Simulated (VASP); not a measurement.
# Si8H in VASP: relaxation of the atoms with PBEsol

Aim: the relaxation of the atoms of Si8H with PBEsol.

Program: VASP 6.6.1. These are calculated values, not measurements. Logs are shortened: lines on timing, memory, paths and dates and some standing lists are left out, and cuts for length are marked.

## 1. The structure

The cell holds a slab with vacuum, 9 atoms: a = 3.844 Å, b = 3.844 Å, c = 30.379 Å, α = 90.00°, β = 90.00°, γ = 120.00°.

The cell was built by a generator and needn't be a form met in nature.

## 2. Relaxation of the atoms, PBEsol

INCAR reads:

```
  PREC = Accurate
  ENCUT = 520
  EDIFF = 1E-6
  ISMEAR = 0
  SIGMA = 0.05
  LREAL = F
  LASPH = T
  NELM = 120
  ALGO = Normal
  ISIF = 2
  LWAVE = F
  LCHARG = F
  LDIPOL = T
  IDIPOL = 3
  DIPOL = 0.5 0.5 0.501
  GGA = PS
  IBRION = 2
  NSW = 90
  EDIFFG = -0.02
```

KPOINTS reads:

```
regular mesh
0
Gamma
  10 10 1
```

POSCAR reads:

```
Si8H
1.0
    3.8436203400      0.0000000000      0.0000000000
   -1.9218101200      3.3286729000      0.0000000000
    0.0000000000      0.0000000000     30.3791969200
Si H
8 1
Direct
    0.0000000000      0.0000000000      0.3568192600
    0.6666670000      0.3333330000      0.3826454700
    0.6666670000      0.3333330000      0.4601240800
    0.3333330000      0.6666670000      0.4859502900
    0.3333330000      0.6666670000      0.5634289000
    0.0000000000      0.0000000000      0.5892551000
    0.0000000000      0.0000000000      0.6667304300
    0.6666670000      0.3333330000      0.6925566300
    0.0000000000      0.0000000000      0.3074433700
```

Potentials or basis: VASP PAW PBE potentials, release 64 (Si, H).

Run with:

```bash
$ cat potpaw_PBE.64/Si/POTCAR potpaw_PBE.64/H/POTCAR > POTCAR
$ mpirun -np 1 vasp_std > vasp.out
```

OUTCAR:

```text
PREC = Accurate
   ENCUT = 520
   EDIFF = 1E-6
   ISMEAR = 0
   LREAL = F
   LASPH = T
   NELM = 120
   ISIF = 2
   GGA = PS
   IBRION = 2
   NSW = 90
   EDIFFG = -0.02

 ion  position               nearest neighbor table
   1  0.000  0.000  0.357-   9 1.50   2 2.35   2 2.35   2 2.35
   2  0.667  0.333  0.383-   1 2.35   1 2.35   1 2.35   3 2.35
   3  0.667  0.333  0.460-   4 2.35   4 2.35   4 2.35   2 2.35
   4  0.333  0.667  0.486-   3 2.35   3 2.35   3 2.35   5 2.35
   5  0.333  0.667  0.563-   6 2.35   6 2.35   6 2.35   4 2.35
   6  0.000  0.000  0.589-   7 2.35   5 2.35   5 2.35   5 2.35
   7  0.000  0.000  0.667-   6 2.35   8 2.35   8 2.35   8 2.35
   8  0.667  0.333  0.693-   7 2.35   7 2.35   7 2.35
   9  0.000  0.000  0.307-   1 1.50

  LATTYP: Found a hexagonal cell.
 ALAT       =     3.8436203400
 C/A-ratio  =     7.9037975223

  Lattice vectors:

 A1 = (   3.8436203400,   0.0000000000,   0.0000000000)
 A2 = (  -1.9218101200,   3.3286729000,   0.0000000000)
 A3 = (   0.0000000000,   0.0000000000,  30.3791969200)

Analysis of symmetry for initial positions (statically):
=====================================================================
 Subroutine PRICEL returns:
 Original cell was already a primitive cell.

 Routine SETGRP: Setting up the symmetry group for a
 hexagonal supercell.

 Subroutine GETGRP returns: Found  6 space group operations
 (whereof  6 operations were pure point group operations)
 out of a pool of 24 trial point group operations.

The static configuration has the point symmetry C_3v.

Analysis of symmetry for dynamics (positions and initial velocities):
=====================================================================
 Subroutine PRICEL returns:
 Original cell was already a primitive cell.

 Routine SETGRP: Setting up the symmetry group for a
 hexagonal supercell.

 Subroutine GETGRP returns: Found  6 space group operations
 (whereof  6 operations were pure point group operations)
 out of a pool of 24 trial point group operations.

The dynamic configuration has the point symmetry C_3v.

 Subroutine INISYM returns: Found  6 space group operations
[... 148 lines left out ...]
  ext. energy  EPLUGINS =         0.00000000
  ---------------------------------------------------
  free energy    TOTEN  =       -47.70552520 eV

  energy without entropy =      -47.69878035  energy(sigma->0) =      -47.70215277

------------------------ aborting loop because EDIFF is reached ----------------------------------------

  FORCE on cell =-STRESS in cart. coord.  units (eV):
  Direction    XX          YY          ZZ          XY          YZ          ZX
  --------------------------------------------------------------------------------------
  -------------------------------------------------------------------------------------
  Total       -0.3719841     -0.3719841     -0.7075026     -0.0000000      0.0000000      0.0000000
  in kB       -1.5333704     -1.5333705     -2.9164244     -0.0000000      0.0000000      0.0000000
  external PRESSURE =      -1.9943884 kB  Pullay stress =       0.0000000 kB
[... 110 lines left out ...]
  FREE ENERGIE OF THE ION-ELECTRON SYSTEM (eV)
  ---------------------------------------------------
  free  energy   TOTEN  =       -47.7493999522 eV

  energy  without entropy=      -47.7436303205  energy(sigma->0) =      -47.74651514

[... ionic steps 4 to 15 ...]

--------------------------------------- Ionic step       16  -------------------------------------------

 number of electron      33.0000004 magnetization

------------------------ aborting loop because EDIFF is reached ----------------------------------------
[... 40 lines left out ...]
 number of electron      33.0000004 magnetization

------------------------ aborting loop because EDIFF is reached ----------------------------------------

 vacuum level on the upper side and lower side of the slab       (xc-potential included)         0.004        -0.228

  FORCE on cell =-STRESS in cart. coord.  units (eV):
  Direction    XX          YY          ZZ          XY          YZ          ZX
  --------------------------------------------------------------------------------------
  -------------------------------------------------------------------------------------
  Total        0.6253443      0.6253443     -0.0638385      0.0000000     -0.0000000      0.0000000
  in kB        2.5777563      2.5777564     -0.2631512      0.0000000     -0.0000000      0.0000000
  external PRESSURE =       1.6307872 kB  Pullay stress =       0.0000000 kB
[... 30 lines left out ...]
--------------------------------------- Ionic step       18  -------------------------------------------

 number of electron      33.0000004 magnetization

 dipolmoment           0.000000      0.000000      0.017204 electrons x Angstroem

 Free energy of the ion-electron system (eV)
  ---------------------------------------------------
  ext. energy  EPLUGINS =         0.00000000
  ---------------------------------------------------
  free energy    TOTEN  =       -47.77063207 eV

  energy without entropy =      -47.76580717  energy(sigma->0) =      -47.76821962

 E-fermi :  -0.1506     XC(G=0):  -4.4608

 val. band max:       -0.2150916696   @ k =   0.3000   0.2000   0.0000
 cond. band min:      -0.1478265080   @ k =   0.3000   0.0000   0.0000
 fundamental gap:      0.0672651616
 Fermi energy:        -0.1506202753

 k-point     1 :       0.0000    0.0000    0.0000
  band No.  band energies     occupation
      1     -12.1847      2.00000
      2     -11.7529      2.00000
      3     -11.0493      2.00000
      4     -10.2863      2.00000
      5      -6.9364      2.00000
      6      -5.6439      2.00000
[... 325 lines left out ...]
     20       2.3504      0.00000
     21       3.2962      0.00000

------------------------ aborting loop because EDIFF is reached ----------------------------------------

 vacuum level on the upper side and lower side of the slab       (xc-potential included)        -0.009        -0.257

  FORCE on cell =-STRESS in cart. coord.  units (eV):
  Direction    XX          YY          ZZ          XY          YZ          ZX
  --------------------------------------------------------------------------------------
  -------------------------------------------------------------------------------------
  Total        0.6742983      0.6742983     -0.0143107      0.0000000      0.0000000     -0.0000000
  in kB        2.7795516      2.7795517     -0.0589909      0.0000000      0.0000000     -0.0000000
  external PRESSURE =       1.8333708 kB  Pullay stress =       0.0000000 kB
[... 24 lines left out ...]
  FREE ENERGIE OF THE ION-ELECTRON SYSTEM (eV)
  ---------------------------------------------------
  free  energy   TOTEN  =       -47.7706320732 eV

  energy  without entropy=      -47.7658071662  energy(sigma->0) =      -47.76821962

 reached required accuracy - stopping structural energy minimisation

 vacuum level on the upper side and lower side of the slab         4.342         4.088
```

OSZICAR:

```text
N       E                     dE             d eps       ncg     rms          rms(c)
DAV:   1     0.163937297488E+03    0.16394E+03   -0.10709E+04   588   0.114E+03
DAV:   2    -0.342263728119E+02   -0.19816E+03   -0.19302E+03   863   0.192E+02
DAV:   3    -0.483792186818E+02   -0.14153E+02   -0.13856E+02   679   0.549E+01
[... 151 lines left out ...]
DAV:   1    -0.477706060520E+02   -0.81351E-04   -0.15837E-02   598   0.765E-01    0.492E-02
DAV:   2    -0.477706419062E+02   -0.35854E-04   -0.67690E-04   816   0.155E-01    0.276E-02
DAV:   3    -0.477706340700E+02    0.78361E-05   -0.42170E-05   724   0.434E-02    0.143E-02
DAV:   4    -0.477706326510E+02    0.14190E-05   -0.15631E-05   811   0.356E-02    0.639E-03
DAV:   5    -0.477706320732E+02    0.57780E-06   -0.82869E-06   766   0.272E-02
  18 F= -.47770632E+02 E0= -.47768220E+02  d E =-.107390E-03
```

CONTCAR:

```text
Si8H
   1.00000000000000
     3.8436203400000002    0.0000000000000000    0.0000000000000000
    -1.9218101200000000    3.3286728999999999    0.0000000000000000
     0.0000000000000000    0.0000000000000000   30.3791969199999983
  Si              H
     8     1
Direct
     1.0000000000000000    0.0000000000000000    0.3581951263696324
     0.6666669999999968    0.3333330000000032    0.3831448649997892
     0.6666669999999968    0.3333330000000032    0.4605200402682175
     0.3333330000000032    0.6666669999999968    0.4863064351254708
     0.3333330000000032    0.6666669999999968    0.5639857383916331
     0.0000000000000000    0.0000000000000000    0.5893048451673722
     1.0000000000000000    1.0000000000000000    0.6673379733972886
     0.6666669999999968    0.3333330000000032    0.6876069879535945
     1.0000000000000000    0.0000000000000000    0.3085515183270034

  0.00000000E+00  0.00000000E+00  0.00000000E+00
  0.00000000E+00  0.00000000E+00  0.00000000E+00
  0.00000000E+00  0.00000000E+00  0.00000000E+00
  0.00000000E+00  0.00000000E+00  0.00000000E+00
  0.00000000E+00  0.00000000E+00  0.00000000E+00
  0.00000000E+00  0.00000000E+00  0.00000000E+00
  0.00000000E+00  0.00000000E+00  0.00000000E+00
  0.00000000E+00  0.00000000E+00  0.00000000E+00
  0.00000000E+00  0.00000000E+00  0.00000000E+00
```

It took 18 min on 1 thread of Intel Xeon 6975P-C (Granite Rapids), shared host; peak memory 0.56 GiB.

Results:

* Free energy: -47.7706 eV
* Energy gained by relaxing: 7.2 meV/atom
* Ionic steps: 18
* Largest force after relaxing: 0.014 eV/Å
* Band gap on the k mesh: none (metal or under the smearing width)

Forces in eV/Å, atoms in the order of the input:
```
Si   0.000  0.000 -0.012
Si   0.000  0.000  0.014
Si   0.000  0.000 -0.002
Si   0.000  0.000 -0.003
Si   0.000  0.000  0.007
Si   0.000  0.000 -0.003
Si   0.000  0.000 -0.002
Si   0.000  0.000  0.001
H    0.000  0.000  0.000
```

The path:
```csv
step,energy change (eV),largest force (eV/Å),pressure (GPa)
1,0.0000,0.7765,-0.20
2,-0.0409,0.4159,-0.17
3,-0.0439,0.3139,-0.16
4,-0.0551,0.1917,-0.07
5,-0.0552,0.2164,-0.06
6,-0.0602,0.0941,-0.03
7,-0.0605,0.0979,-0.02
8,-0.0618,0.0672,0.00
9,-0.0624,0.0933,0.03
10,-0.0634,0.0612,0.05
11,-0.0637,0.0729,0.07
12,-0.0642,0.0458,0.09
13,-0.0643,0.0563,0.11
14,-0.0647,0.0588,0.13
15,-0.0647,0.0710,0.13
16,-0.0650,0.0482,0.16
17,-0.0650,0.0463,0.16
18,-0.0651,0.0144,0.18
```

Final structure:
```xyz
9
Lattice="3.8436 0.0000 0.0000 -1.9218 3.3287 0.0000 0.0000 0.0000 30.3792" Properties=species:S:1:pos:R:3 pbc="T T T"
Si    3.8436    0.0000   10.8817
Si    1.9218    1.1096   11.6396
Si    1.9218    1.1096   13.9902
Si    0.0000    2.2191   14.7736
Si    0.0000    2.2191   17.1334
Si    0.0000    0.0000   17.9026
Si    1.9218    3.3287   20.2732
Si    1.9218    1.1096   20.8889
H     3.8436    0.0000    9.3735
```

Levels at points of the mesh, in eV from the Fermi level:
```csv
k point,band 13,band 14,band 15,band 16,band 17,band 18,band 19,band 20
"(0.00, 0.00, 0.00)",-0.73,-0.73,-0.36,-0.36,0.42,1.34,1.64,2.02
"(0.50, 0.00, 0.00)",-2.63,-2.20,-2.09,-1.59,-0.22,0.54,0.94,1.30
```

Caveat: the PAW data sets were made with another functional, which shifts forces and pressure a little.
